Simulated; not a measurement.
Runs of the program on CoP. Symmetry: Fm-3m, No. 225, cubic system. Conventional cell: a = 4.622 Å, b = 4.622 Å, c = 4.622 Å, α = 90.00°, β = 90.00°, γ = 90.00°. Co (site symmetry m-3m) has 6 P at 2.31 Å as nearest neighbours. Around P (site symmetry m-3m) lie 6 Co at 2.31 Å. The cell was built by a generator and needn't be a form met in nature.

```csv
level,share of exact exchange,gap on the mesh (eV),pressure (GPa),moment (μB)
r2SCAN0 form with a typed share of exact exchange,0.5,none,(a),0.17
r2SCAN0 form with a typed share of exact exchange,0.15,none,-0.7,0.17
r2SCAN0 form with a typed share of exact exchange,0.35,none,(c),0.31
r2SCAN0 form with a typed share of exact exchange,0.1,none,-0.6,0.17
r2SCAN0 form with a typed share of exact exchange,0,none,-0.8,(b)
r2SCAN0,0.25,none,0.5,0.17
```

Alike in all rows: task single point; potentials or basis built-in PAW; spin collinear, ferromagnetic start; cell as given; k mesh 6 × 6 × 6; cutoff (eV) 500; smearing fermi-dirac 0.05 eV; the mesh is coarse, so values aren't converged.

Problem. Estimate the missing entries.

Solution. (a) 13.3; (b) 0.48; (c) 9.1.

Caveats: all runs use coarse meshes; the magnetic or orbital state may not be the lowest; the PAW data sets come from PBE, with cores solved anew for the run's functional, which leaves a small shift of forces and pressure; the thresholds are loose for stress (some runs); the starting moments weren't kept (some runs); a cell with one magnetic atom can't hold antiferromagnetic order, which such compounds often take (some runs).

A gap of «none» marks a metal or a gap under the smearing width.

Time and hardware: 6 timed runs behind this (inputs of 2 atoms) needed 3.6 s to 3.5 min of wall time each (median 95 s), on 2 threads of Intel Xeon Platinum 8259CL (Skylake/Cascade Lake). Among them: r2SCAN0 single point, 2 min. Launch command: `dft run input.yaml --threads 2 --pin off --max-ram 5632MiB --backend cpu --events-out ev --progress --plain --runs-dir out`. The hosts were shared with other jobs. The program was a development build.
